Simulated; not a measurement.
## ZrW2 single point

The input, for the program (plane waves, PAW):

```yaml
crystal:
  lattice:
    - [0.0, 3.681072, 3.681072]
    - [3.681072, 0.0, 3.681072]
    - [3.681072, 3.681072, 0.0]
  atoms:
    - { symbol: W, position: [0.625, 0.625, 0.625] }
    - { symbol: W, position: [0.125, 0.625, 0.625] }
    - { symbol: W, position: [0.625, 0.625, 0.125] }
    - { symbol: W, position: [0.625, 0.125, 0.625] }
    - { symbol: Zr, position: [0.0, 0.0, 0.0] }
    - { symbol: Zr, position: [0.25, 0.25, 0.25] }
  symmetry: { tolerance: 0.0003 }
kpoints:
  mp_grid: { grid: [8, 8, 8], shift: [0, 0, 0] }
  band_path:
    path:
      - [0.0, 0.0, 0.0]
      - [0.5, 0.0, 0.5]
      - [0.625, 0.25, 0.625]
      - [0.375, 0.375, 0.75]
      - [0.0, 0.0, 0.0]
      - [0.5, 0.5, 0.5]
      - [0.5, 0.25, 0.75]
      - [0.5, 0.0, 0.5]
    npoints: 8
magnetization:
  spin_polarized: false
scf:
  occupations: { method: fermi_dirac, width: 0.1307 }
  lower_state_search: "off"
  max_iter: 200
hamiltonian:
  pseudopotentials: { kind: paw }
  xc: pbe
basis:
  ecutwfc: 420
  fft_grid_basis: typed
output:
  forces: true
  stress: true
  eigenvalues: true
  bader: true
  populations: true
  elf: true
  write_potential: true
  volumetric_format: npy
  dos:
    e_range: [-12, 8]
    de: 0.05
    projected: { site_lists: { W: [W], Zr: [Zr] } }
checkpoint:
  read: saved_state
```

Launched with:

```sh
dft run input.yaml --threads 1 --pin off --max-ram 2560MiB --backend cpu --events-out ev --progress --plain --runs-dir out
```

The saved state is an earlier solution for the same cell, perhaps on another mesh. 

Output (shortened):

```
band count auto-derived: 49 (N_el = 80.0; filled up to band 40; 48 by the electrons, moments and atoms)
Pseudopotentials: kind: paw
Pseudopotential: W, paw, valence charge 14, recommended cutoff 420 eV (normal), W.paw
Pseudopotential: Zr, paw, valence charge 12, recommended cutoff 420 eV (normal), Zr.paw
Functional definition: PBE
  exchange = pbe_x(kappa = kappa, mu = beta*pi^2/3)
  correlation = pbe_c(beta = beta)
Crystal: 6 atoms, lattice volume = 99.759 Å³
Basis set: ecut = 420 eV, 1917 PW (Γ), exchange–correlation on 72×72×72 points (8 copies of the dense FFT grid, shifted against one another)
Bands: 49, of which v1, the nominal top of the filled ones, is band 40 counted from 1 (39 counted from 0)
Symmetry: 48 space group operations
Space group: Fd-3m (ITA 227), of the structure as read, at distance tolerance 1.4e-3 Å
k-points: 29 of 512
Initial density: read from a saved state, or passed on in memory by an earlier SCF of this step, an earlier step, the calling program or the single point that the run made first
Functional: x = pbe(κ = 0.804, μ = 0.2195), c = pbe(β = 0.0667)
SCF iter   1: F=—  Δρ=2.30e-3  dr2=1.51e-2
SCF iter   2: F=—  Δρ=1.12e-3  dr2=2.24e-3
SCF iter   3: F=—  Δρ=3.34e-4  dr2=1.74e-4
SCF iter   4: F=—  Δρ=6.31e-5  dr2=2.51e-6
SCF iter   5: F=—  Δρ=9.94e-6  dr2=1.24e-7
SCF iter   6: F=-49906.8186 eV  Δρ=1.70e-6  dr2=3.79e-9
Free energy (F): -49906.8186 eV
Harris-Foulkes:  -49906.8186 eV  (|F-HF|=2.31e-9)
Internal energy: -49906.6683 eV  (E = F + TS)
E sigma→0 (E₀):  -49906.7434 eV
Entropy (-TS):   -0.1503 eV (-25.051 meV/atom)
Fermi energy:    20.6298 eV
--- Per-component energies (eV) ---
  E_band       = -431.1814
  E_kinetic    = 2491.6117
  E_local      = -3802.2702  (includes V_loc(G=0)·N_el)
  E_nonlocal   = 166.0097
  E_hartree    = 1362.4531
  E_xc         = -1400.0263
  E_vxc        = -1349.0263  (∫ρ·V_xc dr)
  E_paw        = -40160.0598  (= ΣΔE_a)
  E_vpaw       = -662.4113  (= ΣTr[D̂ρ^β])
  E_aug_tail   = -0.0002  (compensation charges beyond the density's cutoff)
  E_ewald      = -8564.3863
  E_smearing   = -0.1503  (= −TS)
--- Stress (GPa, compression-positive) ---
       31.2300       0.0000       0.0000
        0.0000      31.2300       0.0000
        0.0000       0.0000      31.2300
  P = ⅓ Tr σ = 31.2300 GPa (312.300 kbar)
--- Löwdin populations: 6 sites ---
  site symbol       q [e]
     0      W     13.9369
     1      W     13.9369
     2      W     13.9369
     3      W     13.9369
     4     Zr     11.8556
     5     Zr     11.8556
  spilling = 0.0068 (of n_electrons = 80.0000)
--- Bader charges: 6 sites ---
  site symbol  charge [e]  shift [e]
     0      W     -0.6733     0.0000
     1      W     -0.6733     0.0000
     2      W     -0.6733     0.0000
     3      W     -0.6733     0.0000
     4     Zr      1.3467     0.0000
     5     Zr      1.3467     0.0000
```

Absolute energies hang on the potentials; compare differences alone.

Origin: a known structure type with other elements, at an estimated volume, so it need not be a known compound. Caveats: atoms or cell far from equilibrium.

Time and hardware: the run behind this (6 atoms in its input) took 60 s of wall time on one thread (processor not recorded). The program was a development build.
